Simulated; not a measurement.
Level of theory: DFT PBE, scalar-relativistic, plane waves, PAW. All cells share a 420 eV cutoff and Γ-centred k meshes spaced about 0.3 Å⁻¹ or finer (0.25 for metals, 2π included). No spin polarisation.

Temperature and zero-point effects are left out.

Compare these two cells of Be3Te, each relaxed at this level.

A.

```yaml
crystal:
  lattice:
    - [4.11205, 0.00000, 0.00000]
    - [-2.05603, 3.56114, 0.00000]
    - [0.00000, 0.00000, 8.99274]
  atoms:
    - { symbol: Be, position: [0.66609, 0.99399, 0.90458] }
    - { symbol: Be, position: [0.99399, 0.32790, 0.09542] }
    - { symbol: Be, position: [0.32790, 0.33391, 0.90458] }
    - { symbol: Be, position: [0.33391, 0.00601, 0.09542] }
    - { symbol: Be, position: [0.00601, 0.67210, 0.90458] }
    - { symbol: Be, position: [0.67210, 0.66609, 0.09542] }
    - { symbol: Te, position: [0.33333, 0.66667, 0.31252] }
    - { symbol: Te, position: [0.66667, 0.33333, 0.68748] }
```

B.

```yaml
crystal:
  lattice:
    - [4.10782, 0.00000, 0.00000]
    - [-2.05391, 3.55747, 0.00000]
    - [0.00000, 0.00000, 7.96730]
  atoms:
    - { symbol: Be, position: [0.50000, 0.00000, 0.00000] }
    - { symbol: Be, position: [0.00000, 0.50000, 0.00000] }
    - { symbol: Be, position: [0.50000, 0.50000, 0.00000] }
    - { symbol: Be, position: [0.00000, 0.00000, 0.50000] }
    - { symbol: Be, position: [0.00000, 0.00000, 0.87816] }
    - { symbol: Be, position: [0.00000, 0.00000, 0.12184] }
    - { symbol: Te, position: [0.33333, 0.66667, 0.32230] }
    - { symbol: Te, position: [0.66667, 0.33333, 0.67770] }
```

Question: Which would you expect to be lower, and how large is the difference?

Answer: A is lower, by 90 meV/atom. A has space group P-3 (No. 147), 16.5 Å³/atom and no gap on its mesh; B has space group P-3m1 (No. 164), 14.6 Å³/atom and no gap. Counting Be atoms around Te (those within 1.25 times the shortest such distance or 1.15 times the sum of covalent radii, 1.27 where that leaves under three; the shortest distance is added where it exceeds 1.18 times the sum of covalent radii), A has Te 3 and B has Te 9 from 2.8 Å. Even the lower one lies +0.18 eV/atom against the reference forms of the elements (uncorrected), so neither is stable at this level. Both come from trial cells of a structure search, whose lowest cell (P3, 15.2 Å³/atom) lies 152 meV/atom below the lower of the two.

These runs have no spin–orbit coupling, which can matter for Te. Cells relaxed within their symmetry can be saddle points. Some structure types and database cells were kept out of the candidates from the start, so a known form may be missing.

Cost: 3 of the runs behind this (PBE cell relaxation; inputs of 8 to 12 atoms) needed 71 s to 5.2 min of wall time each, on one thread of Arm Neoverse V2. Launch command: `dft run input.yaml --threads 1 --pin off --max-ram 2560MiB --backend cpu --events-out ev --progress --plain --runs-dir out`. The hosts were shared, so the times are rough. The program was a development build.
